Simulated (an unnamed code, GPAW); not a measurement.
# A C chain with one H atom in line: transmission at several levels

Aim: T(E), conductance and thermopower of a C chain with one H atom in line, and what cheaper settings cost in accuracy.

Method: unnamed-code plane waves; Landauer transmission by layers, zero bias, in the first sound run; inputs show where later runs differ, in GPAW 26.7.0 and the unnamed code.

This is a report of a sequence of runs, with most program output left out.

## 1. Starting point

The cell holds 13 atoms: 12 C and 1 H. Its edges and angles: a = 9.000 Å, b = 9.000 Å, c = 15.817 Å, α = 90.0°, β = 90.0°, γ = 90.0°. Regions: left lead, 6 atoms (6 C); channel, 1 atom (1 H); right lead, 6 atoms (6 C). Vacuum lies along a and b. The structure is stacked along c, and the current runs across the ab planes.

## 2. Plane waves, PBE

A plane-wave run comes first: its basis does not favour the atoms, so it serves as the reference for the orbital bases.

Contents of input.yaml:

```yaml
crystal:
  lattice:
    - [9.0, 0.0, 0.0]
    - [0.0, 9.0, 0.0]
    - [0.0, 0.0, 15.817]
  atoms:
    - { symbol: C, position: [0.5, 0.5, 0.0404627932] }
    - { symbol: C, position: [0.5, 0.5, 0.1213883796] }
    - { symbol: C, position: [0.5, 0.5, 0.202313966] }
    - { symbol: C, position: [0.5, 0.5, 0.2832395524] }
    - { symbol: C, position: [0.5, 0.5, 0.3641651388] }
    - { symbol: C, position: [0.5, 0.5, 0.4450907252] }
    - { symbol: H, position: [0.5, 0.5, 0.5] }
    - { symbol: C, position: [0.5, 0.5, 0.5549092748] }
    - { symbol: C, position: [0.5, 0.5, 0.6358348612] }
    - { symbol: C, position: [0.5, 0.5, 0.7167604476] }
    - { symbol: C, position: [0.5, 0.5, 0.797686034] }
    - { symbol: C, position: [0.5, 0.5, 0.8786116204] }
    - { symbol: C, position: [0.5, 0.5, 0.9595372068] }
kpoints:
  mp_grid: { grid: [1, 1, 5] }
hamiltonian:
  xc: pbe
scf:
  occupations: { method: fermi_dirac, width: 0.1 }
output:
  transmission:
    leads: [[0, 1]]
    e_range: [-3, 3]
    de: 0.075
    kmesh: [1, 1]
    reduced_basis: true
  write_potential: true
  write_density: true
  volumetric_format: npy
```

The run is started by

```console
dft run input.yaml --threads 2 --pin off --max-ram 4096MiB --backend cpu --events-out ev --progress --plain --runs-dir out
```

Wall time 28 s (2 threads of Intel Xeon 6975P-C (Granite Rapids), shared host); peak memory 1.1 GiB; 41 s of CPU time.

Numbers from this step:

```yaml
free_energy: -3004.2210 eV
smearing_term_ts: 0.1119 eV
symmetry_operations: 16
lead_level: 0 eV from the Fermi level
transmission_at_the_fermi_level_one_spin: 1.637
open_channels_of_the_lead_at_the_fermi_level_one_spin: 2
step_of_the_potential_along_the_lead: 6.3 meV
offset_of_the_lead: 0 Å
```

One spin. Transmission, zone mean against energy, zero at the Fermi level:

energy (eV), transmission, zone mean and a bar from the least value:
```
  -3.0000       1.53 ##############
  -2.7750       1.52 #############
  -2.4750       1.53 ##############
  -2.2500       1.54 ###############
  -2.0250       1.55 #################
  -1.7250       1.58 #####################
  -1.5000       1.60 #######################
  -1.2750       1.61 ##########################
  -0.9750       1.63 ############################
  -0.7500       1.64 #############################
  -0.5250       1.64 ##############################
  -0.4500       1.64 ##############################
  -0.2250       1.64 ##############################
   0.0000       1.64 #############################
   0.2250       1.63 ############################
   0.5250       1.61 #########################
   0.7500       1.60 #######################
   0.9750       1.58 #####################
   1.2750       1.56 ##################
   1.5000       1.54 ###############
   1.7250       1.52 #############
   2.0250       1.50 ##########
   2.2500       1.48 ########
   2.4750       1.46 #####
   2.7750       1.44 ##
   3.0000       1.43
```

One spin. The open channels, zone mean stays at 2 for energy from -3 to 3 eV.

Crystal 0, spin -, k parallel (0, 0); distinct values, listed up to 1.5 1/Å. The Im kz of the slowest decaying states by energy, zero at the Fermi level:

| energy (eV) | decay 1 (Å⁻¹) | decay 2 (Å⁻¹) | decay 3 (Å⁻¹) | decay 4 (Å⁻¹) |
| --- | --- | --- | --- | --- |
| -3.00 | 0.858 | 1.38 | - | - |
| -2.77 | 0.863 | 1.36 | - | - |
| -2.55 | 0.867 | 1.34 | 1.49 | 1.50 |
| -2.25 | 0.871 | 1.31 | 1.47 | 1.47 |
| -2.02 | 0.873 | 1.29 | 1.44 | 1.45 |
| -1.80 | 0.875 | 1.26 | 1.42 | 1.43 |
| -1.57 | 0.876 | 1.24 | 1.40 | 1.41 |
| -1.35 | 0.877 | 1.21 | 1.38 | 1.39 |
| -1.05 | 0.877 | 1.18 | 1.35 | 1.36 |
| -0.82 | 0.877 | 1.15 | 1.33 | 1.34 |
| -0.60 | 0.876 | 1.13 | 1.31 | 1.32 |
| -0.38 | 0.874 | 1.10 | 1.29 | 1.29 |
| -0.15 | 0.872 | 1.07 | 1.26 | 1.27 |
| 0.00 | 0.870 | 1.05 | 1.25 | 1.25 |
| 0.15 | 0.869 | 1.03 | 1.23 | 1.24 |
| 0.38 | 0.865 | 1.00 | 1.21 | 1.21 |
| 0.60 | 0.862 | 0.973 | 1.18 | 1.19 |
| 0.82 | 0.857 | 0.942 | 1.16 | 1.16 |
| 1.05 | 0.852 | 0.909 | 1.13 | 1.14 |
| 1.35 | 0.845 | 0.863 | 1.10 | 1.10 |
| 1.57 | 0.827 | 0.839 | 1.07 | 1.08 |
| 1.80 | 0.790 | 0.833 | 1.04 | 1.05 |
| 2.02 | 0.750 | 0.825 | 1.01 | 1.02 |
| 2.25 | 0.709 | 0.818 | 0.982 | 0.990 |
| 2.55 | 0.649 | 0.807 | 0.942 | 0.950 |
| 2.77 | 0.600 | 0.798 | 0.910 | 0.918 |
| 3.00 | 0.547 | 0.788 | 0.877 | 0.885 |

Crystal 0, spin -, k parallel (0, 0). The Re kz of states that move upwards, channel 1 = channel 2 by energy, zero at the Fermi level:

energy (eV), Re kz of states that move upwards, channel 1 = channel 2 (Å⁻¹) and a bar from the least value:
```
  -3.0000       0.83 
  -2.7750       0.87 ##
  -2.4750       0.92 ###
  -2.2500       0.95 #####
  -2.0250       0.98 ######
  -1.7250       1.03 ########
  -1.5000       1.06 #########
  -1.2750       1.09 ###########
  -0.9750       1.13 ############
  -0.7500       1.15 #############
  -0.5250       1.18 ##############
  -0.2250       1.22 ################
   0.0000       1.24 #################
   0.2250       1.27 ##################
   0.5250       1.30 ###################
   0.7500       1.33 ####################
   0.9750       1.35 #####################
   1.2750       1.38 #######################
   1.5000       1.41 ########################
   1.7250       1.43 #########################
   2.0250       1.46 ##########################
   2.2500       1.48 ###########################
   2.4750       1.51 ############################
   2.7750       1.54 #############################
   3.0000       1.56 ##############################
```

The electrostatic potential energy of an electron (with the applied field's), less the Fermi level, planar mean oscillates, so the rows of the table below give means over windows of 1.32 Å about each position, cut where the curve ends. Its maxima inside the range that stand out by 2 % of the span (Å: eV): 1.3: 4.53, 2.5: 4.49, 3.8: 4.50, 5.1: 4.44, 6.4: 4.42, 8.1: 4.22, 9.4: 4.42, 10.7: 4.44, 12.0: 4.50, 13.3: 4.49, 14.5: 4.53. Its minima: 0.6: 3.87, 1.9: 3.85, 3.2: 3.83, 4.5: 3.82, 5.7: 3.75, 7.0: 3.70, 8.8: 3.70, 10.1: 3.75, 11.3: 3.82, 12.6: 3.83, 13.9: 3.85, 15.2: 3.87.

Table of electrostatic potential energy of an electron (with the applied field's), less the Fermi level, planar mean by z; means over each step:

| z (Å) | electrostatic potential energy of an electron (with the applied field's), less the Fermi level, planar mean (eV) |
| --- | --- |
| 0.66 | 4.20 |
| 1.98 | 4.19 |
| 3.30 | 4.17 |
| 4.62 | 4.13 |
| 5.94 | 4.08 |
| 7.26 | 3.99 |
| 8.58 | 3.99 |
| 9.90 | 4.08 |
| 11.22 | 4.13 |
| 12.54 | 4.17 |
| 13.86 | 4.19 |
| 15.18 | 4.15 |

Table of valence density, planar mean by z:

| z (Å) | valence density, planar mean (e/Å³) |
| --- | --- |
| 0.00 | 0.0382 |
| 0.44 | 0.0386 |
| 0.88 | 0.0390 |
| 1.32 | 0.0386 |
| 1.76 | 0.0387 |
| 2.05 | 0.0384 |
| 2.49 | 0.0383 |
| 2.93 | 0.0387 |
| 3.37 | 0.0385 |
| 3.81 | 0.0387 |
| 4.25 | 0.0394 |
| 4.69 | 0.0388 |
| 5.13 | 0.0380 |
| 5.57 | 0.0382 |
| 5.86 | 0.0375 |
| 6.30 | 0.0385 |
| 6.74 | 0.0423 |
| 7.18 | 0.0384 |
| 7.62 | 0.0304 |
| 8.05 | 0.0306 |
| 8.49 | 0.0347 |
| 8.93 | 0.0430 |
| 9.37 | 0.0392 |
| 9.81 | 0.0382 |
| 10.11 | 0.0375 |
| 10.54 | 0.0383 |
| 10.98 | 0.0388 |
| 11.42 | 0.0387 |
| 11.86 | 0.0389 |
| 12.30 | 0.0391 |
| 12.74 | 0.0380 |
| 13.18 | 0.0383 |
| 13.62 | 0.0389 |
| 13.91 | 0.0381 |
| 14.35 | 0.0390 |
| 14.79 | 0.0391 |
| 15.23 | 0.0379 |
| 15.67 | 0.0385 |

T at the Fermi level is 1.64 of 2 open channels a spin.

## 3. Plane waves at a low cutoff

The cutoff is lowered to see how much of it the transmission needs.

input.yaml: that of step 2 with these lines changed.

```diff
@@ -35 +35,3 @@
   volumetric_format: npy
+basis:
+  ecutwfc: "300 eV"
```

Run time: 15 s. Hardware: 2 threads; peak memory 0.84 GiB; 29 s of CPU time.

The run finished with changed settings (basis.ecutwfc = "low"); it serves as a test.

Side by side:

| quantity | this run | sound run | difference |
| --- | --- | --- | --- |
| free energy (eV) | -3002.4 | -3004.2 | 1.87 |
| smearing term TS (eV) | 0.11520 | 0.11187 | 0.00333 |
| transmission at the Fermi level (one spin) | 1.6345 | 1.6368 | -0.00227 |
| step of the potential along the lead (meV) | 6.1 | 6.3 | -0.200 |

## 4. Double-zeta polarised basis

The script solves lead and junction separately, takes H and S in the orbital basis, and joins semi-infinite leads through their self-energies; the dzp basis is the working standard.

This step: GPAW LCAO, PAW setups; Landauer transmission from Green's functions with principal layers (ASE), zero bias (GPAW 26.7.0).

Contents of run.py:

```python
import json
import numpy as np
from ase import Atoms
from ase.transport.calculators import TransportCalculator
from gpaw import GPAW, FermiDirac
from gpaw.lcao.tools import get_lcao_hamiltonian
from scipy.linalg import eigh

# The junction with lead layers at both ends, along the third cell vector
device = Atoms(
    ['C', 'C', 'C', 'C', 'C', 'C', 'H', 'C', 'C', 'C', 'C', 'C', 'C'],
    positions=[
        [4.50000, 4.50000, 0.64000],
        [4.50000, 4.50000, 1.92000],
        [4.50000, 4.50000, 3.20000],
        [4.50000, 4.50000, 4.48000],
        [4.50000, 4.50000, 5.76000],
        [4.50000, 4.50000, 7.04000],
        [4.50000, 4.50000, 7.90850],
        [4.50000, 4.50000, 8.77700],
        [4.50000, 4.50000, 10.05700],
        [4.50000, 4.50000, 11.33700],
        [4.50000, 4.50000, 12.61700],
        [4.50000, 4.50000, 13.89700],
        [4.50000, 4.50000, 15.17700]],
    cell=[[9.0, 0.0, 0.0], [0.0, 9.0, 0.0], [0.0, 0.0, 15.817]],
    pbc=True)

# One principal layer of the lead: the first 4 atoms of the device
lead = Atoms(
    ['C', 'C', 'C', 'C'],
    positions=[
        [4.50000, 4.50000, 0.64000],
        [4.50000, 4.50000, 1.92000],
        [4.50000, 4.50000, 3.20000],
        [4.50000, 4.50000, 4.48000]],
    cell=[[9.0, 0.0, 0.0], [0.0, 9.0, 0.0], [0.0, 0.0, 5.12]],
    pbc=True)

settings = dict(mode='lcao', basis='dzp', xc='PBE', h=0.2,
                occupations=FermiDirac(0.1), maxiter=250,
                mixer=dict(beta=0.1, nmaxold=8, weight=100.0),
                convergence=dict(density=0.0001))
energies = np.arange(-3, 3 + 1e-9, 0.075)
eta = 0.0001
n1, n2 = 1, 1
# k and -k transmit alike, so half of the mesh across the current serves
mesh = [(i, j) for i in range(n1) for j in range(n2) if (i, j) <= (-i % n1, -j % n2)]
weights = np.array([1 if (i, j) == (-i % n1, -j % n2) else 2 for i, j in mesh]) / (n1 * n2)

# [... helper functions left out ...]
fermi_lead = ground_state(lead, (1, 1, 22), 'lead.txt')
fermi_device = ground_state(device, (1, 1, 5), 'device.txt')
# [... loop over the mesh left out, but for ...]
        # Shift the lead onto the potential of the device's first layer
        shift = ((H[:, 0, 0] - H0[:, 0, 0]) / S0[0, 0]).real.mean()
# [...]
kT = 8.617333e-5 * 300
bias = [0.1, 0.2, 0.5, 1.0, 1.5, 2.0]
# [... integrals and printing left out ...]
```

The run is started by

```console
OMP_NUM_THREADS=1 OPENBLAS_NUM_THREADS=2 python run.py
```

Numbers from this step:

```yaml
conductance: 1.633 G₀
largest_coupling_past_the_next_principal_layer: 1.03e-4 eV
largest_misfit_of_the_first_principal_layer: 0.1172 eV
shift_that_aligns_the_lead: -0.1088 eV
basis_functions_of_the_junction: 161
basis_functions_of_a_principal_layer: 52
transmission_at_the_fermi_level_one_spin: 1.634
```

One spin. Transmission, zone mean against energy, zero at the Fermi level:

| energy (eV) | transmission, zone mean |
| --- | --- |
| -3.0000 | 1.52 |
| -2.7750 | 1.52 |
| -2.4750 | 1.53 |
| -2.2500 | 1.54 |
| -2.0250 | 1.55 |
| -1.7250 | 1.57 |
| -1.5000 | 1.59 |
| -1.2750 | 1.60 |
| -0.9750 | 1.62 |
| -0.7500 | 1.63 |
| -0.5250 | 1.64 |
| -0.3000 | 1.64 |
| -0.2250 | 1.64 |
| 0.0000 | 1.63 |
| 0.2250 | 1.63 |
| 0.5250 | 1.61 |
| 0.7500 | 1.59 |
| 0.9750 | 1.58 |
| 1.2750 | 1.55 |
| 1.5000 | 1.53 |
| 1.7250 | 1.51 |
| 2.0250 | 1.48 |
| 2.2500 | 1.46 |
| 2.4750 | 1.44 |
| 2.7750 | 1.42 |
| 3.0000 | 1.40 |

Not self-consistent under bias; the bias window is split evenly. The current through one cell, from the zero-bias transmission by bias:

| bias (V) | current through one cell, from the zero-bias transmission (μA) |
| --- | --- |
| 0.100 | 12.7 |
| 0.200 | 25.3 |
| 0.500 | 63.2 |
| 1.000 | 126 |
| 1.500 | 189 |
| 2.000 | 251 |

Table of transmission of the three most open eigenchannels by energy, zero at the Fermi level:

| energy (eV) | channel 1 = channel 2 | channel 3 |
| --- | --- | --- |
| -3.00 | 0.762 | 0 |
| -2.77 | 0.762 | 0 |
| -2.55 | 0.763 | 0 |
| -2.40 | 0.765 | 0 |
| -2.17 | 0.770 | 0 |
| -1.95 | 0.777 | 0 |
| -1.73 | 0.784 | 0 |
| -1.57 | 0.790 | 0 |
| -1.35 | 0.798 | 0 |
| -1.12 | 0.806 | 0 |
| -0.90 | 0.812 | 0 |
| -0.75 | 0.815 | 0 |
| -0.53 | 0.818 | 0 |
| -0.30 | 0.819 | 0 |
| -0.07 | 0.818 | 0 |
| 0.00 | 0.817 | 0 |
| 0.07 | 0.816 | 0 |
| 0.30 | 0.811 | 0 |
| 0.53 | 0.805 | 0 |
| 0.75 | 0.797 | 0 |
| 0.90 | 0.791 | 0 |
| 1.12 | 0.782 | 0 |
| 1.35 | 0.772 | 0 |
| 1.57 | 0.761 | 0 |
| 1.73 | 0.754 | 0 |
| 1.95 | 0.744 | 0 |
| 2.17 | 0.734 | 0 |
| 2.40 | 0.725 | 0 |
| 2.55 | 0.719 | 0 |
| 2.77 | 0.710 | 0 |
| 3.00 | 0.702 | 0 |

At the Fermi level T is 1.63 against 1.64 in plane waves. Couplings past the next layer reach 1.0e-4 eV, small enough to drop; the matrix elements of the cell's first layer differ from the bulk lead's by up to 0.12 eV. That layer keeps its own values in the calculation, and only beyond it is the lead taken as perfect. The Fermi levels of lead and junction count from different zeros of potential, one for each periodic cell; with both set to zero, the small remaining shift is what aligns them. By hand: G = 1.633 × 77.48 μS = 127 μS, a resistance of 7.90 kΩ; at 0.1 V a linear junction would pass 12.7 μA, and the integral over the bias window gives 12.7 μA.

## 5. Single-zeta polarised basis

The second zeta is dropped, the polarisation orbitals stay.

run.py: that of step 4 with these lines changed.

```diff
@@ -39,3 +39,3 @@
 
-settings = dict(mode='lcao', basis='dzp', xc='PBE', h=0.2,
+settings = dict(mode='lcao', basis='szp(dzp)', xc='PBE', h=0.2,
                 occupations=FermiDirac(0.1), maxiter=250,
```

This step gave:

```
conductance                                 : 1.639 G₀
largest misfit of the first principal layer : 0.1097 eV
shift that aligns the lead                  : -0.07588 eV
basis functions of the junction             : 112
basis functions of a principal layer        : 36
transmission at the Fermi level (one spin)  : 1.639
```

One spin. The transmission, zone mean by energy, zero at the Fermi level:

| energy (eV) | transmission, zone mean |
| --- | --- |
| -3.0000 | 1.53 |
| -2.7750 | 1.53 |
| -2.4750 | 1.53 |
| -2.2500 | 1.53 |
| -2.0250 | 1.54 |
| -1.7250 | 1.56 |
| -1.5000 | 1.58 |
| -1.2750 | 1.59 |
| -0.9750 | 1.62 |
| -0.7500 | 1.63 |
| -0.5250 | 1.64 |
| -0.3000 | 1.64 |
| -0.2250 | 1.64 |
| 0.0000 | 1.64 |
| 0.2250 | 1.63 |
| 0.5250 | 1.61 |
| 0.7500 | 1.59 |
| 0.9750 | 1.57 |
| 1.2750 | 1.54 |
| 1.5000 | 1.51 |
| 1.7250 | 1.49 |
| 2.0250 | 1.46 |
| 2.2500 | 1.44 |
| 2.4750 | 1.42 |
| 2.7750 | 1.39 |
| 3.0000 | 1.37 |

Not self-consistent under bias; the bias window is split evenly. Current through one cell, from the zero-bias transmission against bias:

| bias (V) | current through one cell, from the zero-bias transmission (μA) |
| --- | --- |
| 0.100 | 12.7 |
| 0.200 | 25.4 |
| 0.500 | 63.5 |
| 1.000 | 127 |
| 1.500 | 189 |
| 2.000 | 251 |

Table of transmission of the three most open eigenchannels by energy, zero at the Fermi level:

| energy (eV) | channel 1 = channel 2 | channel 3 |
| --- | --- | --- |
| -3.00 | 0.767 | 0 |
| -2.85 | 0.766 | 0 |
| -2.70 | 0.764 | 0 |
| -2.55 | 0.764 | 0 |
| -2.33 | 0.765 | 0 |
| -2.17 | 0.767 | 0 |
| -2.02 | 0.770 | 0 |
| -1.88 | 0.774 | 0 |
| -1.73 | 0.779 | 0 |
| -1.57 | 0.785 | 0 |
| -1.35 | 0.794 | 0 |
| -1.20 | 0.800 | 0 |
| -1.05 | 0.806 | 0 |
| -0.90 | 0.811 | 0 |
| -0.75 | 0.815 | 0 |
| -0.60 | 0.819 | 0 |
| -0.38 | 0.821 | 0 |
| -0.23 | 0.822 | 0 |
| -0.07 | 0.821 | 0 |
| 0.00 | 0.820 | 0 |
| 0.07 | 0.818 | 0 |
| 0.23 | 0.815 | 0 |
| 0.38 | 0.811 | 0 |
| 0.60 | 0.802 | 0 |
| 0.75 | 0.796 | 0 |
| 0.90 | 0.788 | 0 |
| 1.05 | 0.781 | 0 |
| 1.20 | 0.773 | 0 |
| 1.35 | 0.765 | 0 |
| 1.57 | 0.753 | 0 |
| 1.73 | 0.744 | 0 |
| 1.88 | 0.737 | 0 |
| 2.02 | 0.729 | 0 |
| 2.17 | 0.722 | 0 |
| 2.33 | 0.715 | 0 |
| 2.55 | 0.705 | 0 |
| 2.70 | 0.699 | 0 |
| 2.85 | 0.693 | 0 |
| 3.00 | 0.687 | 0 |

The conductance, 1.64 G₀, lies 0.4 % above that of the dzp run.

## 6. GPAW, sz: basis = "sz(dzp)"

One function for each valence shell of the setup, as for a first survey of a large system.

run.py: that of step 5 with these lines changed.

```diff
@@ -39,3 +39,3 @@
 
-settings = dict(mode='lcao', basis='szp(dzp)', xc='PBE', h=0.2,
+settings = dict(mode='lcao', basis='sz(dzp)', xc='PBE', h=0.2,
                 occupations=FermiDirac(0.1), maxiter=250,
```

This step gave:

* conductance: 1.540 G₀
* largest coupling past the next principal layer: 1.04e-4 eV
* largest misfit of the first principal layer: 0.1342 eV
* shift that aligns the lead: -0.07194 eV
* basis functions of the junction: 49
* basis functions of a principal layer: 16
* transmission at the Fermi level (one spin): 1.540

The conductance, 1.54 G₀, lies 5.7 % below that of the dzp run.

## 7. revPBE in the dzp basis: xc = "revPBE"

Back in the dzp basis, the functional changes from PBE to revPBE, to set the spread between functionals beside that between bases.

run.py: that of step 6 with these lines changed.

```diff
@@ -39,3 +39,3 @@
 
-settings = dict(mode='lcao', basis='sz(dzp)', xc='PBE', h=0.2,
+settings = dict(mode='lcao', basis='dzp', xc='revPBE', h=0.2,
                 occupations=FermiDirac(0.1), maxiter=250,
```

Numbers from this step:

* conductance: 1.630 G₀
* largest coupling past the next principal layer: 1.03e-4 eV
* largest misfit of the first principal layer: 0.1180 eV
* shift that aligns the lead: -0.1102 eV
* basis functions of the junction: 161
* basis functions of a principal layer: 52
* transmission at the Fermi level (one spin): 1.630

One spin. Table of transmission, zone mean by energy, zero at the Fermi level:

| energy (eV) | transmission, zone mean |
| --- | --- |
| -3.00 | 1.52 |
| -2.77 | 1.52 |
| -2.55 | 1.52 |
| -2.40 | 1.53 |
| -2.17 | 1.54 |
| -1.95 | 1.55 |
| -1.73 | 1.57 |
| -1.57 | 1.58 |
| -1.35 | 1.59 |
| -1.12 | 1.61 |
| -0.90 | 1.62 |
| -0.75 | 1.63 |
| -0.53 | 1.63 |
| -0.30 | 1.63 |
| -0.07 | 1.63 |
| 0.00 | 1.63 |
| 0.07 | 1.63 |
| 0.30 | 1.62 |
| 0.53 | 1.61 |
| 0.75 | 1.59 |
| 0.90 | 1.58 |
| 1.12 | 1.56 |
| 1.35 | 1.54 |
| 1.57 | 1.52 |
| 1.73 | 1.51 |
| 1.95 | 1.49 |
| 2.17 | 1.47 |
| 2.40 | 1.45 |
| 2.55 | 1.44 |
| 2.77 | 1.42 |
| 3.00 | 1.40 |

The conductance, 1.63 G₀, lies 0.2 % below that of the dzp run.

## 8. Result by level

Results by setting:

| no. | run | conductance (G₀) |
| --- | --- | --- |
| 1 | dzp | 1.633 |
| 2 | szp | 1.639 |
| 3 | sz | 1.540 |
| 4 | dzp revPBE | 1.630 |

(Part 1 of 2 ends here.)

[Logs are printed without paths, hosts, clocks, repeated set-up lines and the standing remarks that a program may print on its own settings, such as how far it seeks lower states.]

[Hosts, paths, dates, database ids (printed as entryN), source tags and the programs' standing remarks are cut or masked in the printed files.]
